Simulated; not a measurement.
# Two states of LuBi2BrO4F

```
Lu Bi O Br F
1.0
     3.86436    0.04957    0.03059
     0.04957    4.03302   -0.03289
     0.07265   -0.07810    9.37521
Lu Bi O Br F
1 2 4 1 1
Direct
  0.02889 0.98135 0.01960
  0.42534 0.50139 0.73364
  0.45637 0.48958 0.24268
  0.48538 0.00782 0.84961
  0.04229 0.41962 0.85102
  0.43498 0.05008 0.14331
  0.94005 0.49265 0.14914
  0.93769 0.00311 0.49750
  0.43474 0.04985 0.59207
```

The numbers come from plane-wave PAW DFT: r2SCAN, 500 eV, 5×5×2 (shifted by 0.5, 0.5, 0.5 steps) k points, fermi-dirac occupations (width 0.1 eV). Nothing was relaxed. The cell carries a charge of +1 e on a uniform background.

State A: O4 up (collinear spin). State B: no moments (no spin polarisation).

Question: Compare the two self-consistent states.

Answer: State A is lower by 7.1 meV an atom at zero smearing; in free energy at this smearing B lies +4.7 meV an atom from A. So small a gap isn't resolved on this mesh where a state is a metal.

```csv
state,free energy (meV/atom),largest moment in a small sphere (μB),net moment (μB/cell),gap on mesh (eV),pressure (GPa),largest force (eV/Å)
A,0.0,0.34,0.91,metal,n/a,5.74
B,4.7,0.00,0.00,metal,n/a,5.83
```

Origin: a cell with a point defect, so it need not be a known compound. Caveats: the k mesh is coarse if the cell is a metal; atoms or cell far from equilibrium; charged cell with a uniform background.

Time and hardware: of two timed runs behind this (inputs of 9 atoms), the shorter needed 21 s of wall time and the longer 88 s, on 2 threads (processor not recorded). Launch command: `dft run input.yaml --threads 2 --pin off --max-ram 5120MiB --backend cpu --events-out ev --progress --plain --runs-dir out`. The program was a development build.
